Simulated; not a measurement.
# AlSbSe3: from a trial structure to a relaxed crystal

All numbers below come from DFT PBE, scalar-relativistic, plane waves, PAW. Cutoff 420 eV, Γ-centred k mesh, Gaussian smearing, no spin polarisation in the final step.

AlSbSe3 was placed on the hexagonal perovskite (2H) structure type (P6_3/mmc, No. 194), with Al in place of Ba, Sb in place of Ni, Se in place of O, at a guessed volume.

```
CELL_PARAMETERS angstrom
6.93238 0.00000 0.00000
-3.46619 6.00362 0.00000
0.00000 0.00000 5.92269
ATOMIC_POSITIONS crystal
Al 0.33333 0.66667 0.75000
Al 0.66667 0.33333 0.25000
Sb 0.00000 0.00000 0.50000
Sb 0.00000 0.00000 0.00000
Se 0.14600 0.29200 0.25000
Se 0.85400 0.14600 0.75000
Se 0.85400 0.70800 0.75000
Se 0.14600 0.85400 0.25000
Se 0.70800 0.85400 0.25000
Se 0.29200 0.14600 0.75000
```

Cell and atoms relax at zero pressure; the relaxation can't lower the symmetry of the start. After a coarse first stage the cell is made exact in the group found at 0.06 Å.

Formation energies are uncorrected and refer to the elements' standard structures at the same level.

Question: Which crystal results?

Answer: It keeps P6_3/mmc (No. 194). The result still has the hexagonal perovskite (2H) structure. Conventional cell: a = 6.869 Å, c = 6.719 Å. Al is coordinated by 6 Se at 3.44 Å and 6 Se at 3.81 Å (next Sb at 4.31 Å); Sb has 6 Se at 2.74 Å and 2 Sb at 3.36 Å; Se has 2 Sb at 2.74 Å and 2 Se at 3.12 Å (next Al at 3.44 Å).

```xyz
10
Lattice="6.8685 0.0000 0.0000 -3.4343 5.9483 0.0000 0.0000 0.0000 6.7192" Properties=species:S:1:pos:R:3 pbc="T T T"
Al    0.0000    3.9655    5.0394
Al    3.4343    1.9828    1.6798
Sb    0.0000    0.0000    3.3596
Sb    0.0000    0.0000    0.0000
Se    0.0000    2.1664    1.6798
Se    4.9923    1.0832    5.0394
Se    3.4343    3.7819    5.0394
Se   -1.5581    4.8651    1.6798
Se    1.5581    4.8651    1.6798
Se    1.8762    1.0832    5.0394
```

Question: What are its volume, energy, density and gap?

Answer: The volume per atom is 27.45 Å³, the density is 4.67 g/cm³ and the energy over the elements is 0.18 eV/atom. The gap on the 6×6×6 mesh is 0 eV (a metal).

The final run used a 6×6×6 mesh on its 10-atom cell and 0.10 eV smearing. For metals, differences of a few meV/atom aren't resolved. Spin–orbit coupling is left out. Symmetry constrained the relaxation, so the result can be a saddle point.

Cost: 3 runs of about 5.7 core-minutes in all, on Arm Neoverse V1 (shared hosts).